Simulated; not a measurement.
## Two states of RbCoF3

```
Rb F Co
1.0
     4.14761    0.00000    0.00000
     0.00000    4.14761    0.00000
     0.00000    0.00000    8.29522
Rb F Co
2 6 2
Cartesian
  0.0000 0.0000 0.0000
  0.0000 0.0000 4.1476
  2.0738 2.0738 0.0000
  2.0738 2.0738 4.1476
  0.0000 2.0738 2.0738
  0.0000 2.0738 6.2214
  2.0738 0.0000 2.0738
  2.0738 0.0000 6.2214
  2.0738 2.0738 2.0738
  2.0738 2.0738 6.2214
```

Method: PBEsol, with U_eff = 6.38 eV on Co d, V = 0.96 eV between Co d and F p within 2.489 Å (all-electron-ortho-atomic projectors); PAW, plane waves to 420 eV, 4×4×2 Γ-centred mesh, fermi-dirac occupations (width 0.1 eV), atoms fixed.

State A: Co9 down, Co10 up (collinear spin). State B: Co9 up, Co10 up (collinear spin).

Q: Compare the two self-consistent states.

A: State A is lower by 2.9 meV an atom at zero smearing.

```
state  free energy (meV/atom)  largest moment in a small sphere (μB)  net moment (μB/cell)  gap on mesh (eV)  pressure (GPa)  largest force (eV/Å)
    A                     0.0                                   2.64                  0.00              4.71            -1.2                  0.03
    B                     2.9                                   2.65                  6.00              4.53            -1.1                  0.03
```

Origin: a known structure type with other elements, at an estimated volume, so it need not be a known compound. Caveats: gaps of Fe, Co and Ni magnets come out low on these datasets; the state breaks the symmetry of the cell.

Of two timed runs behind this (inputs of 10 atoms), the shorter needed 76 s of wall time and the longer 84 s, on 2 threads (processor not recorded). The program was a development build.
